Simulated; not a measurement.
## TaNO under strain — electrostatic potentials at the O nuclei

Cell: a COD entry, relaxed with PBE at fixed cell and then changed (z compressed by 2 %, ions relaxed).

```cif
data_structure
_symmetry_space_group_name_H-M 'P 1'
_symmetry_Int_Tables_number 1
_cell_length_a 6.7783
_cell_length_b 6.7783
_cell_length_c 6.6030
_cell_angle_alpha 106.976
_cell_angle_beta 106.976
_cell_angle_gamma 33.358
_cell_volume 158.88
loop_
_atom_site_label
_atom_site_type_symbol
_atom_site_fract_x
_atom_site_fract_y
_atom_site_fract_z
_atom_site_occupancy
Ta1 Ta 0.60217 0.60217 0.20280 1
Ta2 Ta 0.39783 0.39783 0.79720 1
Ta3 Ta 0.30877 0.30877 0.19413 1
Ta4 Ta 0.69123 0.69123 0.80587 1
N5 N 0.76031 0.76031 0.15061 1
N6 N 0.23969 0.23969 0.84939 1
N7 N 0.44552 0.44552 0.14078 1
N8 N 0.55448 0.55448 0.85922 1
O9 O 0.13347 0.13347 0.20763 1
O10 O 0.86653 0.86653 0.79237 1
O11 O 0.35864 0.35864 0.49485 1
O12 O 0.64136 0.64136 0.50515 1
```

Atoms are numbered from 1 in the order listed; like atoms form one site, named after its first atom.

Level of theory: DFT, PBE, plane waves and PAW, scalar-relativistic, 420 eV cutoff, Γ-centred 8×8×5 k-points, Fermi–Dirac smearing 0.02 eV.

The potential at a nucleus is that of all electrons and the other nuclei. A higher potential binds the core electrons more strongly, so differences between sites of one element are the initial-state part of core-level shifts.

(1) Rank the O sites by the potential at the nucleus, lowest first, and give each against the lowest.
A. atom 9: 3 Ta at 1.99–2.31 Å
B. atom 11: 2 Ta at 1.89–1.90 Å, angle 176°

Answers

(1) B (0.00 V), A (0.25 V).

At this changed cell the PBE pressure is 8 GPa.

The run behind this (12 atoms in its input) took 54 s (wall time) on 4 threads of Intel Xeon 6975P-C (Granite Rapids), with a peak memory of 1.1 GiB. The command was `dft run input.yaml --threads 4 --pin off --max-ram 8192MiB --backend cpu --events-out ev --progress --plain --runs-dir out`. The host was shared with other jobs. The program was a development build.
